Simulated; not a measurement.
**Structures of K3Sc: which is lowest?**

Plane-wave DFT with scalar-relativistic PAW potentials, cutoff 500 eV, Γ-centred meshes chosen by cell and gap, Gaussian smearing with energies taken to zero width. Every cell was relaxed (cell and atoms) in a run of its own, within the symmetry of its start. Functional: r2SCAN.

Relaxed structures (starts from databases or built by putting these elements on another compound's sites):
A. Fm-3m, 4 atoms in the computed cell, a = 9.599 Å; sites (symmetry × multiplicity) K -43m × 8 + m-3m × 4, Sc m-3m × 4; start: built
B. Pm-3m, 4 atoms in the computed cell, a = 6.015 Å; sites (symmetry × multiplicity) K 4/mm.m × 3, Sc m-3m × 1; start: built

Question: Rank them by energy. Could pressure change the order?

Answer:
| structure | group | E − E(lowest) (meV/atom) | V (Å³/atom) | gap on mesh (eV) |
| --- | --- | --- | --- | --- |
| B | Pm-3m | 0.0 | 54.42 | 0.00 |
| A | Fm-3m | 1.0 | 55.28 | 0.00 |

B and A are level within the 5 meV/atom that separate runs leave open. The two lowest differ in volume by under 3 %, too little for a first-order estimate of what pressure does to that pair (other pairs aren't weighed here). Other structures may lie lower than all of these, and vibrations aren't counted.

Of two timed runs behind this (r2SCAN cell relaxation; inputs of 4 atoms), the shorter took 66 s of wall time and the longer 81 s, on one thread of Intel Xeon 6975P-C (Granite Rapids). Launch command: `dft run input.yaml --threads 1 --pin off --max-ram 2560MiB --backend cpu --events-out ev --progress --plain --runs-dir out`. The hosts were shared with other jobs. The program was a development build.
